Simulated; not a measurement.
All numbers below come from DFT PBE, scalar-relativistic, plane waves, PAW. Settings: cutoff 420 eV, Γ-centred meshes spaced at most about 0.3 Å⁻¹, and about 0.25 Å⁻¹ or finer for metals (2π included), Gaussian smearing. No spin polarisation.

Each guess is relaxed in cell and atoms at zero pressure, on a coarse mesh first where it starts far from rest and then on a converged one. The steps can't lower the symmetry of the start, but it can rise. Energies are static (0 K, no zero-point motion).

Two unrelaxed guesses for Ca5Si2S2:

A.

```
Ca Si S
1.0
     5.78889    0.00000    0.00000
    -2.89444    5.01332    0.00000
     0.00000    0.00000    8.28252
Ca Si S
5 2 2
Cartesian
  0.0000 0.0000 4.1413
  4.4816 0.7548 0.0000
  2.8944 3.5039 0.0000
  1.3072 0.7548 0.0000
  0.0000 3.3422 4.1413
  0.0000 3.3422 0.0000
  2.8945 1.6711 0.0000
  0.0000 0.0000 7.1118
  0.0000 0.0000 1.1707
```

B.

```
Ca Si S
1.0
     4.93232    0.00000    0.00000
    -2.46616    4.27152    0.00000
     0.00000    0.00000    9.43063
Ca Si S
5 2 2
Direct
  0.33333 0.66667 0.11433
  0.66667 0.33333 0.88567
  0.33333 0.66667 0.43135
  0.66667 0.33333 0.56865
  0.00000 0.00000 0.00000
  0.00000 0.00000 0.30713
  0.00000 0.00000 0.69287
  0.33333 0.66667 0.75813
  0.66667 0.33333 0.24187
```

Question: Where do they end, and which end is lower?

Answer: B ends lower, by 0.99 eV/atom. A: P-6m2 at 26.7 Å³/atom → P-6m2 at 55.3 Å³/atom; B: P-3m1 at 22.1 Å³/atom → P-3m1 at 23.2 Å³/atom. Counting S or Si atoms around Ca (for each partner element, those within 1.25 times its shortest distance or 1.15 times the sum of covalent radii, where it is the nearest in units of that sum or under 1.3; a plus sign parts groups by distance over the sum of covalent radii; the shortest distance is added where it exceeds 1.18 times the sum of covalent radii; a slash parts the counts of unlike sites), the end of A has Ca 2/2 from 4.2 Å/3 and the end of B has Ca 4+3/7/6+2. The end of B holds Si–Si pairs (shortest 2.51 Å); in the end of A the shortest Si–Si distance is 4.76 Å. End of A. Conventional cell: a = 8.247 Å, c = 8.449 Å. Around Ca on a site of symmetry -6m2 lie 2 S at 2.51 Å and 9 Ca at 4.71–4.76 Å; Si on its first site has 8 Ca at 4.13–4.22 Å (long against the sum of covalent radii); around S lie 1 Ca at 2.51 Å and 3 Ca at 2.69 Å; 3 more sites not described. End of B. Conventional cell: a = 4.960 Å, c = 9.812 Å. Ca on a site of symmetry 3m has 4 S at 3.00–3.03 Å, 3 Si at 3.31 Å, 6 Ca at 3.49–3.52 Å and 1 Ca at 3.78 Å; Si is surrounded by 1 Si at 2.51 Å, 3 Ca at 2.89 Å, 3 Ca at 3.31 Å, 4 Ca at 3.57–3.65 Å and 3 S at 3.90 Å; S has 8 Ca at 3.00–3.04 Å, 3 S at 3.50 Å and 3 Si at 3.90 Å; 2 more sites not described.

Ends held by symmetry can be saddle points. A magnetic state wasn't ruled out in cells without spin, among them P-6m2.
